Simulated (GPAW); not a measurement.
TePt in GPAW: convergence with plane-wave cutoff (eV)

Input of the first run (plane-wave cutoff (eV) 200); the others differ in this setting and in those tied to it:

Contents of run.py:

```python
from ase.dft.bandgap import bandgap
from ase.io import read, write
from ase.units import GPa
from gpaw import GPAW, PW

atoms = read('TePt.xyz')

calc = GPAW(mode=PW(200),
            xc='PBE',
            kpts={'size': (6, 6, 5), 'gamma': True},
            occupations={'name': 'fermi-dirac', 'width': 0.05},
            setups={'Pt': '10', 'Te': '16'},
            nbands=-11,
            convergence={'density': 1e-05, 'energy': 1e-05},
            maxiter=100,
            txt='gpaw.txt')
atoms.calc = calc
energy = atoms.get_potential_energy()
forces = atoms.get_forces()
stress = atoms.get_stress()
calc.write('gs.gpw')
write('result.traj', atoms)
print(f'Energy: {energy:.6f} eV')
print('Forces (eV/A):')
print(forces.round(4))
print('Stress (GPa):', (stress / GPa).round(3))
print('Fermi level:', round(calc.get_fermi_level(), 4), 'eV')
print(f'Gap: {bandgap(calc)[0]:.4f} eV, direct: {bandgap(calc, direct=True)[0]:.4f} eV')
```

Contents of TePt.xyz:

```xyz
2
Lattice="3.9548758535 0.0000000000 0.0000000000 -1.9774379267 3.4250229579 0.0000000000 0.0000000000 0.0000000000 3.8597628900" Properties=species:S:1:pos:R:3 pbc="T T T"
Pt     0.0000000000      0.0000000000      0.0000000000
Te     1.9774379270      1.1416743192      1.9298814450
```

Potentials or basis: GPAW PAW data sets (gpaw-data 1.2.1), other valence, pw.

The run is started by

```bash
$ OMP_NUM_THREADS=1 python run.py
```

Measurements of this composition are mostly on another form, of space group No. 166.

Hardware: 1 thread of Arm Neoverse V1, on a shared host.

| plane-wave cutoff (eV) | energy less the tightest run, at zero smearing (meV/atom) | pressure (GPa) | SCF cycles | CPU time (s) | peak memory (GiB) |
| --- | --- | --- | --- | --- | --- |
| 200 | 681.99 | -25.91 | 10 | 5.4 | 0.13 |
| 250 | 482.63 | -13.31 | 10 | 6.2 | 0.13 |
| 300 | 351.36 | -16.54 | 10 | 6.4 | 0.13 |
| 350 | 186.37 | -15.50 | 10 | 10 | 0.14 |
| 400 | 113.35 | -13.06 | 10 | 9.8 | 0.14 |
| 500 | 93.72 | -12.50 | 10 | 13 | 0.15 |
| 600 | 52.14 | -13.15 | 10 | 18 | 0.16 |
| 800 | 3.50 | -12.21 | 10 | 26 | 0.19 |
| 1000 | 0.00 | -12.01 | 10 | 35 | 0.21 |

Not settled before the last step: the energy (to 1 meV/atom), the pressure (to 0.1 GPa). The tightest run that finished is the yardstick and may itself not be fully converged.

The run has no spin-orbit coupling, so splittings on Pt, Te are missing.
